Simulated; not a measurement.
Below is a relaxed structure of Al6NiPt5. The cell was found from a structure generator's guess, not taken from experiment.

The calculation used DFT PBE, scalar-relativistic, plane waves, PAW. Cutoff 420 eV, Γ-centred mesh, Gaussian smearing, no spin polarisation.

```yaml
crystal:
  lattice:
    - [3.06300, 0.00000, 0.00000]
    - [0.00000, 3.06300, 0.00000]
    - [0.00000, 0.00000, 18.33334]
  atoms:
    - { symbol: Al, position: [0.00000, 0.00000, 0.57400] }
    - { symbol: Al, position: [0.00000, 0.00000, 0.74367] }
    - { symbol: Al, position: [0.00000, 0.00000, 0.91442] }
    - { symbol: Al, position: [0.00000, 0.00000, 0.08558] }
    - { symbol: Al, position: [0.00000, 0.00000, 0.25633] }
    - { symbol: Al, position: [0.00000, 0.00000, 0.42600] }
    - { symbol: Ni, position: [0.50000, 0.50000, 0.50000] }
    - { symbol: Pt, position: [0.50000, 0.50000, 0.65835] }
    - { symbol: Pt, position: [0.50000, 0.50000, 0.82809] }
    - { symbol: Pt, position: [0.50000, 0.50000, 0.00000] }
    - { symbol: Pt, position: [0.50000, 0.50000, 0.17191] }
    - { symbol: Pt, position: [0.50000, 0.50000, 0.34165] }
```

Formation energies are uncorrected and refer to the elements' standard structures at the same level.

(1) What space group does it have?

(2) What is its formation energy per atom?

(3) Is it a metal?

## Answers

(1) P4/mmm (No. 123). Conventional cell: a = 3.063 Å, c = 18.333 Å. Around Al on its first site lie 4 Ni at 2.56 Å, 4 Pt at 2.66 Å, 1 Al at 2.71 Å and 5 Al at 3.06–3.11 Å; around Al on its second site lie 8 Pt at 2.66–2.67 Å and 6 Al at 3.06–3.13 Å; Ni is surrounded by 8 Al at 2.56 Å, 2 Pt at 2.90 Å and 4 Ni at 3.06 Å; Pt on a site of symmetry 4mm is surrounded by 8 Al at 2.66–2.67 Å, 1 Ni at 2.90 Å and 5 Pt at 3.06–3.11 Å; 3 more sites not described.

(2) −0.87 eV/atom. It lies below the elements, which doesn't yet make it stable against other compounds or structures.

(3) Yes, bands cross the Fermi level on the 12×12×2 mesh.

The last run used a 12×12×2 mesh (in the run's order of axes) for its 12-atom cell and Gaussian smearing of 0.10 eV. Spin–orbit coupling, which can matter for Pt, is left out. Trial moments died out on the coarse mesh, so the last step has no spin; another magnetic start might hold. Symmetry constrained the relaxation, so the result can be a saddle point.

Wall-clock times with 12 atoms in the input, where recorded: PBE single point, 19 s; PBE cell relaxation (2 runs), 1.8 to 2.1 min each. They ran on 4 threads of Intel Xeon at 2.5 GHz (Skylake/Cascade Lake). Launch command: `dft run input.yaml --threads 4 --pin off --max-ram 8192MiB --backend cpu --events-out ev --progress --plain --runs-dir out`. Each time covers all that its run computed. The hosts were shared, and the program was a development build.
